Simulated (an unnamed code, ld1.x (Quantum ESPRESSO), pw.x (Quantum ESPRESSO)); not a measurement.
Hg: does the TM potential hold in the solid?

| Quantity | Value |
| --- | --- |
| Element | mercury (Hg) |
| Generator | ld1.x (Quantum ESPRESSO) 7.5 |
| Type | norm-conserving Troullier–Martins (Kleinman–Bylander form) |
| Functional | PBE |
| Relativity | scalar-relativistic |
| Frozen core | [Xe] 4f14 |
| Valence charge | 12 |
| Reference configuration | 5d10 6s0.5 6p0 (charge +1.5) |
| Partial waves | 6p (bound, empty): rc 2.60 bohr; 5d (bound): rc 1.45 bohr; 6s (bound): rc 1.85 bohr |
| Local potential | the s channel |
| Core correction | Bessel-smoothed model core, default radius (core density twice the valence density) |

Crystal test: sc Hg in pw.x 7.5, no spin, 11³ k-points, Fermi–Dirac smearing 0.01 Ry, cutoffs 110/440 Ry. The reference is all-electron LAPW (unnamed code) with the same functional, mesh and smearing; V0 and B0 come from Birch–Murnaghan fits to the pressures at five volumes. Errors are pseudo minus all-electron; Δ is the rms difference of the E(V) curves that follow from these fits, minima aligned, over ±6 % about the mean V0. Mesh and smearing are coarse, so the numbers serve the comparison and aren't converged zero-temperature values; the lattice is a test structure that the element need not adopt.

All-electron: a0 = 3.098 Å (V0 = 29.74 Å³/atom), B0 = 14.3 GPa.

Problem. How far does the potential miss the all-electron equation of state?

Solution. mean pressure error (GPa): +0.42; a0 (Å): 3.127; a0 error (%): +0.93; B0 error (%): -11.7; Δ (meV/atom): 2.5. This is a poor potential for the solid.

| V (Å³/atom) | P all-electron (GPa) | P pseudo (GPa) |
| --- | --- | --- |
| 28.131 | 1.04 | 1.57 |
| 28.872 | 0.48 | 0.95 |
| 29.612 | 0.06 | 0.47 |
| 30.352 | -0.26 | 0.10 |
| 31.093 | -0.51 | -0.20 |

Problem. At the middle volume, how do free energy and pressure move when the wave cutoff is lowered (ecutrho kept at four times it)?

Solution.

```json
{"cutoff (Ry)": "50", "shift of F (meV/atom)": "+80.2", "shift of P (GPa)": "+0.04"}
{"cutoff (Ry)": "66", "shift of F (meV/atom)": "+55.1", "shift of P (GPa)": "-1.03"}
{"cutoff (Ry)": "88", "shift of F (meV/atom)": "+3.6", "shift of P (GPa)": "-0.22"}
```

The run at the middle volume (56 k-points, 8 iterations) took about 22 s on one core of a shared host (Neoverse-V2, 96 threads, 742 GiB, load 17).
